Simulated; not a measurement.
This guess for NbSe₂I is about to be relaxed.

```
Nb Se I
1.0
     3.98126    0.00000    0.00000
    -1.99063    3.44787    0.00000
     0.00000    0.00000    7.22934
Nb Se I
1 2 1
Direct
  0.00000 0.00000 0.00000
  0.33333 0.66667 0.23500
  0.66667 0.33333 0.76500
  0.00000 0.00000 0.50000
```

Theory: DFT PBE, scalar-relativistic, plane waves, PAW. Cutoff 420 eV, Gaussian smearing, Γ-centred meshes. Cell and atoms relax first on a coarse mesh, the cell is then made exact in the group found at 0.06 to 0.08 Å, and last on a converged mesh; the steps can't lower the symmetry of their start. No spin polarisation.

A guess keeps its type if space group and coordination stay and the shape of the cell changes little (axis ratios within about 15 %, angles within 6°); the volume may change.

Question: Does it keep its structure type, or change into something else?

Answer: It doesn't keep its type. The symmetry stays P-3m1 (No. 164). The volume per atom grows by 16.4 %, from 24.8 to 28.9 Å³. The shortest distance goes from 2.86 Å (Nb–Se) to 2.61 Å (Nb–Se). The ratio c/a of the conventional cell changes by a factor of 1.75. Counting neighbours within 15 % of an atom's shortest distance, the start has I 6, Nb 6, Se 6 and the end I 6, Nb 6, Se 3. In detail, at the end Nb has 6 Se at 2.61 Å; Se has 3 Nb at 2.61 Å, 6 Se at 3.47 Å, 3 Se at 3.90 Å, 3 I at 4.34 Å and 3 Nb at 4.35 Å; I is surrounded by 6 I at 3.47 Å and 6 Se at 4.34 Å.

```yaml
crystal:
  lattice:
    - [3.47325, 0.00000, 0.00000]
    - [-1.73662, 3.00792, 0.00000]
    - [0.00000, 0.00000, 11.05497]
  atoms:
    - { symbol: Nb, position: [0.00000, 0.00000, 0.00000] }
    - { symbol: Se, position: [0.33333, 0.66667, 0.15146] }
    - { symbol: Se, position: [0.66667, 0.33333, 0.84854] }
    - { symbol: I, position: [0.00000, 0.00000, 0.50000] }
```

Energies over the elements count from the elements' standard structures at the same level, with no fitted energy shifts.

Question: At what energy does it end?

Answer: −0.56 eV/atom.

The last run used a 12×12×4 mesh (in the run's order of axes) for its 4-atom cell and Gaussian smearing of 0.10 eV. No dispersion correction is applied, so the spacing and binding between layers, chains or molecules are poorly described. These runs have no spin–orbit coupling, which can matter for I. The reference forms of I and Se are held partly by dispersion forces, which this level lacks. A structure relaxed within its symmetry needn't be a true minimum. Another cell of the same search, in Cmcm, lies 80 meV/atom lower, so this cell isn't the stable form at this level.

Wall time of the runs, where recorded: PBE single point (4 atoms), 9.4 s; PBE cell relaxation (3 runs, 4 to 8 atoms), 46 s to 4.8 min each. They ran on one thread of Arm Neoverse V2. Launch command: `dft run input.yaml --threads 1 --pin off --max-ram 2560MiB --backend cpu --events-out ev --progress --plain --runs-dir out`. Each time covers all that its run computed. The hosts were shared, and the program was a development build.
